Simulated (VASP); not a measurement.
# Settings for AsH₃: molecular dynamics at constant energy

AsH₃, molecule in box, 4 atoms in the cell. PBE, molecular dynamics; PAW potentials As, H (PBE set). VASP 6.6.1.

Wanted: spread of the conserved energy within 0.5 meV/atom.

Ensemble: NVE; Starting temperature (K): 600; Hydrogen mass (amu): natural.

POSCAR:
```
AsH3
1.0
   12.0000000000      0.0000000000      0.0000000000
    0.0000000000     11.0000000000      0.0000000000
    0.0000000000      0.0000000000     11.0000000000
As H
1 3
Direct
    0.4886875000      0.5496545500      0.4586863600
    0.5358291700      0.5626272700      0.5864500000
    0.4176708300      0.4411909100      0.4956954500
    0.5844958300      0.4678272700      0.4197318200
```

## Time step (fs)

| Time step (fs) | Spread of the conserved energy (meV/atom) | Time (s) |
|---|---|---|
| 3 | 24.22 | 50 |
| 2 | 6.38 | 67 |
| 1.5 | 3.02 | 63 |
| 1 | 1.16 | 78 |
| 0.75 | 0.64 | 76 |
| 0.5 | 0.27 | 143 |
| 0.25 (reference) | 0.08 | 204 |

Chosen: 0.5, the loosest value from which every tighter one stays within the tolerance.

## All choices together

| Input | Spread of the conserved energy (meV/atom) | Time (s) |
|---|---|---|
| chosen settings | 0.27 | 143 |
| reference settings throughout | 0.08 | 204 |

The tolerance is met.

## The input

INCAR:
```
GGA = PE ; PREC = Normal
ENCUT = 250 ; EDIFF = 1E-6
NELMIN = 4 ; NELM = 60
ALGO = Normal ; LREAL = Auto
LASPH = True ; ISMEAR = 0
SIGMA = 0.05 ; ISYM = 0
LWAVE = False ; LCHARG = False
IBRION = 0 ; NSW = 80
POTIM = 0.5 ; TEBEG = 600
MDALGO = 1 ; ANDERSEN_PROB = 0.0
ISIF = 0 ; RANDOM_SEED = 170327 0 0
NCORE = 4
```

KPOINTS:
```
k-points
0
Gamma
  1 1 1
```

Commands:
```
cat potpaw_PBE.64/As/POTCAR potpaw_PBE.64/H/POTCAR > POTCAR
mpirun -np 4 vasp_gam > vasp.out
```

Limits: 40 fs of 4 atoms are too short for converged averages; so short a run can't show a slow drift of the energy.

The chosen input took VASP 6.6.1 143 s on 4 cores (Intel Xeon Platinum 8488C (Sapphire Rapids)), a shared host.

## An input that fails: time step far too long

It runs to its end, but against the unchanged starting input it is off by 4.61e7 meV/atom in the spread of the conserved energy.

Changes against the starting input:
```
- NSW = 80
- POTIM = 0.5
+ NSW = 20
+ POTIM = 5
```
